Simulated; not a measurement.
# Mg2Si: band gap under strain

Aim: follow the gap of Mg2Si built on the antifluorite prototype through these states: no strain; -4.0 % biaxial strain in the (111) plane, free along [111]; -3.0 % biaxial strain in the (111) plane, free along [111]. The table at the end shows which levels were run.

Program: an electronic-structure code. PAW datasets, plane waves. Spin-unpolarised throughout; all numbers are computed.

## Step 1: Starting point

The unstrained cell was relaxed with r2SCAN; in each strained cell the atoms were relaxed again with r2SCAN. Names of k-points are those of the unstrained zone, where strain can split equivalent points. First state: no strain.

Space group Fm-3m (No. 225), cubic; conventional cell a = 6.338 Å, 21.22 Å³ an atom. Around Si lie 8 Mg at 2.74 Å; around Mg lie 4 Si at 2.74 Å.

Coordinates:

```
Si Mg
1.0
     0.00000    3.16896    3.16896
     3.16896    0.00000    3.16896
     3.16896    3.16896    0.00000
Si Mg
1 2
Direct
  0.00000 0.00000 0.00000
  0.25000 0.25000 0.25000
  0.75000 0.75000 0.75000
```

## Step 2: No strain: PBE

Contents of input.yaml:

```yaml
crystal:
  lattice:
    - [0.0, 3.1689631855, 3.1689631855]
    - [3.1689631855, 0.0, 3.1689631855]
    - [3.1689631855, 3.1689631855, 0.0]
  atoms:
    - { symbol: Si, position: [0.0, 0.0, 0.0] }
    - { symbol: Mg, position: [0.25, 0.25, 0.25] }
    - { symbol: Mg, position: [0.75, 0.75, 0.75] }
kpoints:
  mp_grid: { grid: [8, 8, 8] }
  band_path:
    path:
      - [0.0, 0.0, 0.0]
      - [0.5, 0.0, 0.5]
      - [0.625, 0.25, 0.625]
      - [0.375, 0.375, 0.75]
      - [0.5, 0.5, 0.5]
      - [0.5, 0.25, 0.75]
      - [0.0, 0.5, 0.5]
    npoints: 1
hamiltonian:
  xc: pbe
scf:
  occupations: { method: fermi_dirac, width: 0.02 }
  n_extra_bands: 4
output:
  forces: true
  stress: true
  eigenvalues: true
  write_density: true
  write_potential: true
  elf: true
  volumetric_format: npy
```

Run with:

```
$ dft run input.yaml --threads 2 --pin off --max-ram 18432MiB --backend cpu --events-out ev --progress --plain --runs-dir out
```

The runs that follow: No strain: r2SCAN; No strain: HSE06; -4.0 % biaxial strain in the (111) plane, free along [111]: PBE; -4.0 % biaxial strain in the (111) plane, free along [111]: r2SCAN; -4.0 % biaxial strain in the (111) plane, free along [111]: HSE06; -3.0 % biaxial strain in the (111) plane, free along [111]: PBE; -3.0 % biaxial strain in the (111) plane, free along [111]: r2SCAN; -3.0 % biaxial strain in the (111) plane, free along [111]: HSE06.

Q: Predict the outcome of this session.

The runs gave:

Least gap in eV (negative: overlap), with the change from the unstrained cell in brackets:

| state | volume change (%) | PBE | r2SCAN | HSE06 |
| --- | --- | --- | --- | --- |
| no strain | +0.0 | 0.20 | 0.45 | 0.56 |
| -4.0 % biaxial strain in the (111) plane, free along [111] | -6.2 | -0.12 (-0.32) | 0.12 (-0.33) | 0.25 (-0.31) |
| -3.0 % biaxial strain in the (111) plane, free along [111] | -4.7 | -0.02 (-0.22) | 0.22 (-0.23) | 0.35 (-0.21) |

With HSE06, of the states in the table -4.0 % biaxial strain in the (111) plane, free along [111] shifts the gap most, by -0.317 eV. PBE and HSE06 differ by 0.36 eV on the unstrained gap, and by at most 0.01 eV on its change: PBE follows the response to strain far better than the gap itself. Under -4.0 % biaxial strain in the (111) plane, free along [111] and under -3.0 % biaxial strain in the (111) plane, free along [111] PBE gives no gap, or under 0.02 eV, while HSE06 has one.

Wall-clock times with 3 atoms in the input: PBE single point (3 runs), 0.84 to 1.3 s each on 2 threads; r2SCAN single point (3 runs), 2.1 to 3.5 s each on 2 threads; HSE06 single point (3 runs), 14 to 17 s each on one NVIDIA H100 GPU, with 2 threads. They ran on 2 threads of AMD EPYC 7R13 (Zen 3), plus one NVIDIA H100 GPU for 3 of the runs. Each time covers all that its run computed. The hosts were shared, so the times are rough. The program was a development build.
